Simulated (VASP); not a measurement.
## VASP inputs for LiBr (strained rocksalt)

INCAR

```
ALGO = Normal
NSW = 0
ISMEAR = 0
EDIFF = 1E-7
METAGGA = R2SCAN
LREAL = .FALSE.
LWAVE = .FALSE.
NELM = 120
NBANDS = 12
PREC = Accurate
ENCUT = 520
ISIF = 2
LASPH = .TRUE.
IBRION = -1
SIGMA = 0.01
LCHARG = .FALSE.
```

KPOINTS

```
KPOINTS created by Atomic Simulation Environment
0
Gamma
8 8 8
0 0 0
```

KPOINTS_OPT

```
special points
7
Reciprocal
0.0000000000 0.0000000000 0.0000000000 1
0.5000000000 0.0000000000 0.5000000000 1
0.6250000000 0.2500000000 0.6250000000 1
0.3750000000 0.3750000000 0.7500000000 1
0.5000000000 0.5000000000 0.5000000000 1
0.5000000000 0.2500000000 0.7500000000 1
0.0750000000 0.0750000000 0.1500000000 1
```

POSCAR

```
Li Br
 1.0000000000000000
     0.0000000000000000    2.7395650468000001    2.8784609946000002
     2.7395650468000001    0.0000000000000000    2.8784609946000002
     2.7395650468000001    2.7395650468000001    0.0000000000000000
 Li  Br
   1   1
Cartesian
  0.0000000000000000  0.0000000000000000  0.0000000000000000
  2.7395650468000006  2.7395650468000006  2.8784609946000002
```

VASP ran with the recommended PBE PAW datasets (10 valence electrons in the cell).

Question: What does this run give?

Answer: gap between bands v and c 5.64 eV; least direct gap 5.64 eV; pressure -1.4 GPa.

Band v is the last that the valence electrons fill when counted band by band, and c is the next. Levels in eV from the top of v:

```json
{"point": "Γ", "v−1": "-0.12", "v": "0.00", "c": "5.64", "c+1": "10.87"}
{"point": "X", "v−1": "-1.36", "v": "-1.04", "c": "6.96", "c+1": "7.67"}
{"point": "K", "v−1": "-1.81", "v": "-0.79", "c": "7.44", "c+1": "9.54"}
{"point": "L", "v−1": "-0.40", "v": "-0.27", "c": "6.28", "c+1": "8.65"}
{"point": "W", "v−1": "-2.04", "v": "-1.20", "c": "8.81", "c+1": "9.42"}
```
